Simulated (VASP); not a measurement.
CeTe:

```xyz
2
Lattice="0.0000 3.1730 3.1730 3.1730 0.0000 3.1730 3.1730 3.1730 0.0000" Properties=species:S:1:pos:R:3 pbc="T T T"
Ce    3.1730    3.1730    3.1730
Te    0.0000    0.0000    0.0000
```

The cell comes from a database or a generator and needn't be the stable form of this composition.

Base run:

```yaml
Program: VASP 6.6.1
Functional: PBE
Potentials_or_basis: VASP PAW PBE potentials, release 64 (Ce, Te)
Cutoff: 520 eV
k_mesh: 5 × 5 × 5
Occupations: gaussian, width 0.05 eV
Spin: collinear spin, twin_end start
Starting_moments: "[-0.26, 0.0] μB"
Hubbard_terms: Ce f U = 2.0 eV, J = 0.9 eV
```

Its results: band gap on the k mesh none (metal or under the smearing width); pressure 2.4 GPa; net moment -1.23 μB per cell; site moments Ce -1.11; Te +0.01 μB.

Q: The run is repeated on the same cell with these changes: spin from collinear spin, twin_end start to collinear spin, typed start; moments at the start from [-0.26, 0.0] to [1.0, 0.0]. What comes out?

A: Band gap on the k mesh none (metal or under the smearing width); pressure -0.3 GPa; net moment 0.30 μB per cell; site moments Ce +0.27; Te -0.01 μB.

Caveats: the magnetic or orbital state may not be the lowest; spin-orbit coupling is left out, which moves the levels of the heavy elements.

Of two timed runs behind this (PBE+U single point; inputs of 2 atoms), the shorter took 55 s of wall time and the longer 1.7 min, on one MPI rank of Intel Xeon 6975P-C (Granite Rapids). Launch command: `mpirun -np 1 vasp_std > vasp.out`. The hosts were shared, so the times are rough.
